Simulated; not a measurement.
Runs of the program on GaF. The structure is cubic, space group F-43m (No. 216). The conventional cell has a = 5.154 Å, b = 5.154 Å, c = 5.154 Å, α = 90.00°, β = 90.00°, γ = 90.00°. Around Ga (site symmetry -43m) lie 4 F at 2.23 Å. F (site symmetry -43m) has 4 Ga at 2.23 Å as nearest neighbours. The cell was built by a generator and needn't be a form met in nature.

```csv
task,level,spin,cell,k mesh,cutoff (eV),points for each segment of the path,gap on the mesh (eV),pressure (GPa)
band structure,LDA,"SOC, no magnetisation",as given,7 × 7 × 7,420,14,-,8.3
band structure,r2SCAN,off,as given,9 × 9 × 9,500,14,(b),(c)
relaxation of cell and atoms,revPBE,off,relaxed,9 × 9 × 9,420,-,2.71,0.0
band structure,PBEsol,off,as given,9 × 9 × 9,420,14,0.92,(a)
band structure,BLYP,off,as given,9 × 9 × 9,420,14,1.29,17.6
```

Alike in all rows: potentials or basis built-in PAW; smearing fermi-dirac 0.05 eV.

Problem. Estimate the missing entries.

Solution. (a) 10.9; (b) 1.15; (c) 12.3.

Caveats: the PAW data sets come from PBE, with cores solved anew for the run's functional, which leaves a small shift of forces and pressure; the k mesh misses the band edges, so the gap on the mesh is wider than the one along the path (some runs); odd divisions of the mesh miss points on the zone boundary, where band edges often lie, so the gap on the mesh can be too wide (some runs); the plane-wave basis is chosen anew once the cell has moved, so the energies of steps on either side of that aren't comparable (some runs); so large a pressure means that the cell lies far from this level's equilibrium, or that cutoff or potentials fall short (some runs).

A k mesh can miss the band edges, and rows without SOC leave out spin-orbit coupling on Ga.

Wall-clock times with 2 atoms in the input: PBEsol band structure, 2.1 s; BLYP band structure, 2.2 s; r2SCAN band structure, 5.7 s; LDA band structure with spin-orbit coupling, 6.1 s; revPBE cell relaxation, 12 s. They ran on 2 threads of Arm Neoverse V2. Launch command: `dft run input.yaml --threads 2 --pin off --max-ram 5632MiB --backend cpu --events-out ev --progress --plain --runs-dir out`. Each time covers all that its run computed. The hosts were shared with other jobs. The program was a development build.
